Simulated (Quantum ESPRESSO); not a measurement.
# CoP (Fm-3m) in Quantum ESPRESSO: convergence with density cutoff

Aim: find how far density cutoff must go before the results for CoP settle, at PBEsol. This setting moves, with any that are tied to it; all else stays.

Program: Quantum ESPRESSO 7.5. These are calculated values, not measurements. Logs are shortened: lines on timing, memory, paths and dates and some standing lists are left out, and cuts for length are marked.

### 1 The structure

The structure is cubic, space group Fm-3m (No. 225). The conventional cell has a = 4.622 Å, b = 4.622 Å, c = 4.622 Å, α = 90.00°, β = 90.00°, γ = 90.00°. Co (site symmetry m-3m) has 6 P at 2.31 Å as nearest neighbours. Around P (site symmetry m-3m) lie 6 Co at 2.31 Å.

The cell was built by a generator and needn't be a form met in nature.

### 2 With density cutoff 224 Ry

File pw.in:

```
&CONTROL
  calculation = 'scf'
  prefix = 'pwscf'
  outdir = './tmp'
  pseudo_dir = './pseudo'
  tprnfor = .true.
  tstress = .true.
  disk_io = 'nowf'
/
&SYSTEM
  ibrav = 0
  nat = 2
  ntyp = 2
  ecutwfc = 56
  ecutrho = 224
  nbnd = 21
  occupations = 'smearing'
  smearing = 'mp'
  degauss = 0.00999582
  nspin = 2
  starting_magnetization(1) = 0.1176
  starting_magnetization(2) = 0
/
&ELECTRONS
  conv_thr = 4d-10
  electron_maxstep = 120
  mixing_beta = 0.3
/
ATOMIC_SPECIES
Co    58.9332 co_pbesol_v1.2.uspp.F.UPF
P     30.9738 p_pbesol_v1.5.uspp.F.UPF
CELL_PARAMETERS angstrom
   0.0000000000    2.3107900000    2.3107900000
   2.3107900000    0.0000000000    2.3107900000
   2.3107900000    2.3107900000    0.0000000000
ATOMIC_POSITIONS crystal
Co     0.5000000000    0.5000000000    0.5000000000
P      0.0000000000    0.0000000000    0.0000000000
K_POINTS automatic
10 10 10 0 0 0
```

Potentials or basis: GBRV 1.5 PBEsol.

On the command line:

```console
OMP_NUM_THREADS=1 pw.x -in pw.in > pw.out
```

pw.out:

```text
This program is part of the open-source Quantum ESPRESSO suite
     for quantum simulation of materials; please cite
[... 9 lines left out ...]
     --------------------
     sticks:   dense  smooth     PW     G-vecs:    dense   smooth      PW
     Sum         583     583    187                 9409     9409    1687

     Using Slab Decomposition

     bravais-lattice index     =            0
     lattice parameter (alat)  =       6.1755  a.u.
     unit-cell volume          =     166.5360 (a.u.)^3
     number of atoms/cell      =            2
     number of atomic types    =            2
     number of electrons       =        22.00
     number of Kohn-Sham states=           21
     kinetic-energy cutoff     =      56.0000  Ry
     charge density cutoff     =     224.0000  Ry
     scf convergence threshold =      4.0E-10
     mixing beta               =       0.3000
     number of iterations used =            8  plain     mixing
     Exchange-correlation= SLA  PW   PSX  PSC
                           (   1   4  10   8   0   0   0)

     celldm(1)=   6.175532  celldm(2)=   0.000000  celldm(3)=   0.000000
     celldm(4)=   0.000000  celldm(5)=   0.000000  celldm(6)=   0.000000

     crystal axes: (cart. coord. in units of alat)
               a(1) = (   0.000000   0.707107   0.707107 )
               a(2) = (   0.707107   0.000000   0.707107 )
               a(3) = (   0.707107   0.707107   0.000000 )

     reciprocal axes: (cart. coord. in units 2 pi/alat)
               b(1) = ( -0.707107  0.707107  0.707107 )
               b(2) = (  0.707107 -0.707107  0.707107 )
               b(3) = (  0.707107  0.707107 -0.707107 )

     PseudoPot. # 1 for Co read from file:
     co_pbesol_v1.2.uspp.F.UPF
     Pseudo is Ultrasoft + core correction, Zval = 17.0
     Generated by new atomic code, or converted to UPF format
     Using radial grid of  863 points,  6 beta functions with:
                l(1) =   0
                l(2) =   0
                l(3) =   1
                l(4) =   1
                l(5) =   2
                l(6) =   2
     Q(r) pseudized with  8 coefficients,  rinner =    1.200   1.200   1.200
                                                       1.200   1.200

     PseudoPot. # 2 for P  read from file:
     p_pbesol_v1.5.uspp.F.UPF
     Pseudo is Ultrasoft + core correction, Zval =  5.0
     Generated by new atomic code, or converted to UPF format
     Using radial grid of  903 points,  6 beta functions with:
                l(1) =   0
                l(2) =   0
                l(3) =   1
                l(4) =   1
                l(5) =   2
                l(6) =   2
     Q(r) pseudized with  8 coefficients,  rinner =    1.300   1.300   1.300
                                                       1.300   1.300

     atomic species   valence    mass     pseudopotential
     Co               17.00    58.93320     Co( 1.00)
     P                 5.00    30.97380     P ( 1.00)

     Starting magnetic structure
     atomic species   magnetization
     Co              0.118
     P               0.000

     48 Sym. Ops., with inversion, found

   Cartesian axes

     site n.     atom                  positions (alat units)
         1        Co     tau(   1) = (   0.7071068   0.7071068   0.7071068  )
         2        P      tau(   2) = (   0.0000000   0.0000000   0.0000000  )

     number of k points=    47  Methfessel-Paxton smearing, width (Ry)=  0.0100
                       cart. coord. in units 2pi/alat
        k(    1) = (   0.0000000   0.0000000   0.0000000), wk =   0.0010000
        k(    2) = (   0.0707107   0.0707107  -0.0707107), wk =   0.0080000
        k(    3) = (   0.1414214   0.1414214  -0.1414214), wk =   0.0080000
        k(    4) = (   0.2121320   0.2121320  -0.2121320), wk =   0.0080000
        k(    5) = (   0.2828427   0.2828427  -0.2828427), wk =   0.0080000
        k(    6) = (  -0.3535534  -0.3535534   0.3535534), wk =   0.0040000
[... 39 lines left out ...]
        k(   46) = (  -0.0707107  -0.3535534   0.6363961), wk =   0.0240000
        k(   47) = (  -0.7071068   0.2828427   0.0000000), wk =   0.0120000

     Dense  grid:     9409 G-vectors     FFT dimensions: (  30,  30,  30)

     Check: negative core charge=   -0.000015
     Generating pointlists ...
     new r_m :   0.2917 (alat units)  1.8013 (a.u.) for type    1
     new r_m :   0.2917 (alat units)  1.8013 (a.u.) for type    2

     Initial potential from superposition of free atoms

     starting charge      20.9998, renormalised to      22.0000
     Starting wfcs are   17 randomized atomic wfcs +    4 random wfcs

     Self-consistent Calculation

     iteration #  1     ecut=    56.00 Ry     beta= 0.30
     Davidson diagonalization with overlap
     ethr =  1.00E-02,  avg # of iterations =  5.8

     total energy              =    -308.68210995 Ry
     estimated scf accuracy    <      14.52226007 Ry
[... 164 lines left out ...]
     iteration # 18     ecut=    56.00 Ry     beta= 0.30
     Davidson diagonalization with overlap
     ethr =  9.49E-12,  avg # of iterations =  2.0

     Magnetic moment per site  (integrated on atomic sphere of radius R)
     atom   1 (R=0.292)  charge= 15.3124  magn=  0.0001
     atom   2 (R=0.292)  charge=  2.7198  magn= -0.0000

     End of self-consistent calculation

 ------ SPIN UP ------------

          k = 0.0000 0.0000 0.0000 (  1243 PWs)   bands (ev):

   -80.1294 -43.5900 -43.5900 -43.5900   0.1093  12.2971  12.2971  12.2971
    12.3371  12.3371  15.8751  15.8751  15.8751  23.9720  24.7958  24.7958
    24.7958  26.6128  28.9579  28.9579  30.8550

          k = 0.0707 0.0707-0.0707 (  1209 PWs)   bands (ev):
[... 175 lines left out ...]
   -80.1279 -43.6056 -43.5965 -43.5965   3.8271   8.1620  11.1218  12.5286
    12.5286  12.8044  13.5981  13.5981  14.3492  17.7527  21.2792  31.3489
    31.3489  31.7816  32.0959  32.9865  32.9865

          k = 0.2828 0.1414 0.0000 (  1176 PWs)   bands (ev):

   -80.1288 -43.5974 -43.5930 -43.5915   1.3294  10.3525  11.2844  11.4564
    12.5307  12.8157  14.7847  15.3639  17.5654  22.1688  22.7166  23.9076
    25.5876  27.4557  29.5940  31.4042  33.4448

          k = 0.3536 0.2121-0.0707 (  1179 PWs)   bands (ev):
[... 85 lines left out ...]
   -80.1279 -43.6025 -43.5997 -43.5967   4.1671   8.7842   9.5341  10.1558
    13.5396  13.5996  13.6779  13.7277  14.3667  21.7130  23.1319  25.4811
    25.5166  31.3202  34.0389  34.4203  35.7346

 ------ SPIN DOWN ----------

          k = 0.0000 0.0000 0.0000 (  1243 PWs)   bands (ev):

   -80.1293 -43.5898 -43.5898 -43.5898   0.1093  12.2973  12.2973  12.2973
    12.3373  12.3373  15.8751  15.8751  15.8751  23.9720  24.7959  24.7959
    24.7959  26.6129  28.9579  28.9579  30.8551

          k = 0.0707 0.0707-0.0707 (  1209 PWs)   bands (ev):
[... 175 lines left out ...]
   -80.1277 -43.6054 -43.5964 -43.5964   3.8271   8.1620  11.1219  12.5286
    12.5286  12.8046  13.5982  13.5982  14.3493  17.7527  21.2792  31.3489
    31.3489  31.7816  32.0959  32.9865  32.9865

          k = 0.2828 0.1414 0.0000 (  1176 PWs)   bands (ev):

   -80.1286 -43.5973 -43.5928 -43.5914   1.3294  10.3526  11.2844  11.4565
    12.5308  12.8159  14.7848  15.3640  17.5655  22.1689  22.7166  23.9077
    25.5877  27.4557  29.5940  31.4042  33.4448

          k = 0.3536 0.2121-0.0707 (  1179 PWs)   bands (ev):
[... 85 lines left out ...]
   -80.1277 -43.6023 -43.5995 -43.5966   4.1671   8.7842   9.5341  10.1559
    13.5397  13.5997  13.6781  13.7278  14.3669  21.7130  23.1319  25.4811
    25.5167  31.3202  34.0389  34.4203  35.7346

     the Fermi energy is    14.3112 ev

!    total energy              =    -313.76792590 Ry
     estimated scf accuracy    <          3.9E-10 Ry
     smearing contrib. (-TS)   =      -0.00010382 Ry
     internal energy E=F+TS    =    -313.76782208 Ry

     The total energy is F=E-TS. E is the sum of the following terms:
     one-electron contribution =    -203.29533474 Ry
     hartree contribution      =     113.92242108 Ry
     xc contribution           =     -38.34149630 Ry
     ewald contribution        =    -186.05341212 Ry

     total magnetization       =     0.00 Bohr mag/cell
     absolute magnetization    =     0.00 Bohr mag/cell

     convergence has been achieved in  18 iterations

     Forces acting on atoms (cartesian axes, Ry/au):

     atom    1 type  1   force =     0.00000000    0.00000000    0.00000000
     atom    2 type  2   force =     0.00000000   -0.00000000    0.00000000

     Total force =     0.000000     Total SCF correction =     0.000000

     Computing stress (Cartesian axis) and pressure

          total   stress  (Ry/bohr**3)                   (kbar)     P=      -71.42
  -0.00048549   0.00000000   0.00000000          -71.42        0.00        0.00
   0.00000000  -0.00048549  -0.00000000            0.00      -71.42       -0.00
  -0.00000000  -0.00000000  -0.00048549           -0.00       -0.00      -71.42

=------------------------------------------------------------------------------=
   JOB DONE.
=------------------------------------------------------------------------------=
```

It took 53 s on 1 thread of Arm Neoverse V2, shared host; peak memory 0.1 GiB.

What came out:

- Free energy: -4269.0301 eV
- Pressure: -7.1 GPa
- Band gap on the k mesh: none (metal or under the smearing width)
- Net moment: 0.00 μB per cell
- Absolute moment: 0.00 μB per cell
- Valence electrons inside the program's atomic spheres: Co 15.31; P 2.72

### 3 With density cutoff 280 Ry

Edit pw.in of step 2 so:

```diff
@@ -14,3 +14,3 @@
   ecutwfc = 56
-  ecutrho = 224
+  ecutrho = 280
   nbnd = 21
```

Potentials or basis: GBRV 1.5 PBEsol.

On the command line:

```console
OMP_NUM_THREADS=1 pw.x -in pw.in > pw.out
```

Run time: 59 s. Hardware: 1 thread of Arm Neoverse V2, shared host; peak memory 0.11 GiB.

What came out:

```yaml
Free_energy: -4269.0304 eV
Pressure: -7.2 GPa
Band_gap_on_the_k_mesh: none (metal or under the smearing width)
Net_moment: 0.00 μB per cell
Absolute_moment: 0.00 μB per cell
Valence_electrons_inside_the_program's_atomic_spheres: Co 15.31; P 2.72
```

### 4 With density cutoff 336 Ry

Edit pw.in of step 3 so:

```diff
@@ -14,3 +14,3 @@
   ecutwfc = 56
-  ecutrho = 280
+  ecutrho = 336
   nbnd = 21
```

On the command line:

```console
OMP_NUM_THREADS=1 pw.x -in pw.in > pw.out
```

It took 58 s on 1 thread of Arm Neoverse V2, shared host; peak memory 0.13 GiB.

Results:

- Free energy: -4269.0305 eV
- Pressure: -7.1 GPa
- Band gap on the k mesh: none (metal or under the smearing width)
- Net moment: 0.00 μB per cell
- Absolute moment: 0.00 μB per cell
- Valence electrons inside the program's atomic spheres: Co 15.31; P 2.72

### 5 With density cutoff 392 Ry

Edit pw.in of step 4 so:

```diff
@@ -14,3 +14,3 @@
   ecutwfc = 56
-  ecutrho = 336
+  ecutrho = 392
   nbnd = 21
```

On the command line:

```console
OMP_NUM_THREADS=1 pw.x -in pw.in > pw.out
```

Run time: 59 s. Hardware: 1 thread of Arm Neoverse V2, shared host; peak memory 0.14 GiB.

What came out:

| Quantity | Value |
| --- | --- |
| Free energy | -4269.0306 eV |
| Pressure | -7.1 GPa |
| Band gap on the k mesh | none (metal or under the smearing width) |
| Net moment | 0.00 μB per cell |
| Absolute moment | 0.00 μB per cell |
| Valence electrons inside the program's atomic spheres | Co 15.31; P 2.72 |

### 6 With density cutoff 448 Ry

Edit pw.in of step 5 so:

```diff
@@ -14,3 +14,3 @@
   ecutwfc = 56
-  ecutrho = 392
+  ecutrho = 448
   nbnd = 21
```

Potentials or basis: GBRV 1.5 PBEsol.

On the command line:

```console
OMP_NUM_THREADS=1 pw.x -in pw.in > pw.out
```

Wall time 62 s (1 thread of Arm Neoverse V2, shared host); peak memory 0.16 GiB.

Results (log left out):

```
Free energy                                           : -4269.0305 eV
Pressure                                              : -7.1 GPa
Band gap on the k mesh                                : none (metal or under the smearing width)
Net moment                                            : 0.00 μB per cell
Absolute moment                                       : 0.00 μB per cell
Valence electrons inside the program's atomic spheres : Co 15.31; P 2.72
```

### 7 With density cutoff 560 Ry

Edit pw.in of step 6 so:

```diff
@@ -14,3 +14,3 @@
   ecutwfc = 56
-  ecutrho = 448
+  ecutrho = 560
   nbnd = 21
```

On the command line:

```console
OMP_NUM_THREADS=1 pw.x -in pw.in > pw.out
```

Wall time 69 s (1 thread of Arm Neoverse V2, shared host); peak memory 0.21 GiB.

The run converged. Its results:

| Quantity | Value |
| --- | --- |
| Free energy | -4269.0305 eV |
| Pressure | -7.2 GPa |
| Band gap on the k mesh | none (metal or under the smearing width) |
| Net moment | 0.00 μB per cell |
| Absolute moment | 0.00 μB per cell |
| Valence electrons inside the program's atomic spheres | Co 15.31; P 2.72 |

### 8 With density cutoff 672 Ry

Edit pw.in of step 7 so:

```diff
@@ -14,3 +14,3 @@
   ecutwfc = 56
-  ecutrho = 560
+  ecutrho = 672
   nbnd = 21
```

On the command line:

```console
OMP_NUM_THREADS=1 pw.x -in pw.in > pw.out
```

It took 70 s on 1 thread of Arm Neoverse V2, shared host; peak memory 0.25 GiB.

It converged, with:

```
Free energy                                           : -4269.0311 eV
Pressure                                              : -7.1 GPa
Band gap on the k mesh                                : none (metal or under the smearing width)
Net moment                                            : 0.00 μB per cell
Absolute moment                                       : 0.00 μB per cell
Valence electrons inside the program's atomic spheres : Co 15.31; P 2.72
```

### 9 With density cutoff 896 Ry

Edit pw.in of step 8 so:

```diff
@@ -14,3 +14,3 @@
   ecutwfc = 56
-  ecutrho = 672
+  ecutrho = 896
   nbnd = 21
```

Potentials or basis: GBRV 1.5 PBEsol.

On the command line:

```console
OMP_NUM_THREADS=1 pw.x -in pw.in > pw.out
```

Wall time 80 s (1 thread of Arm Neoverse V2, shared host); peak memory 0.34 GiB.

Results (log left out):

| Quantity | Value |
| --- | --- |
| Free energy | -4269.0307 eV |
| Pressure | -7.1 GPa |
| Band gap on the k mesh | none (metal or under the smearing width) |
| Net moment | 0.00 μB per cell |
| Absolute moment | 0.00 μB per cell |
| Valence electrons inside the program's atomic spheres | Co 15.31; P 2.72 |

### 10 Summary

```tsv
density cutoff	energy less the tightest run, at zero smearing (meV/atom)	pressure (GPa)	SCF cycles	CPU time (s)	peak memory (GiB)
224 Ry	0.30	-7.14	18	53	0.1
280 Ry	0.13	-7.20	19	59	0.11
336 Ry	0.12	-7.13	18	58	0.13
392 Ry	0.07	-7.14	18	59	0.14
448 Ry	0.09	-7.13	18	62	0.16
560 Ry	0.09	-7.19	19	69	0.21
672 Ry	-0.18	-7.13	18	70	0.25
896 Ry	0.00	-7.14	18	80	0.34
```

Against the tightest run, the energy stays within 1 meV/atom from 224 Ry on; the pressure stays within 0.1 GPa from 224 Ry on. The tightest run that finished is the yardstick and may itself not be fully converged.

Caveats: the starting moments collapsed, and a magnetic state may lie lower.
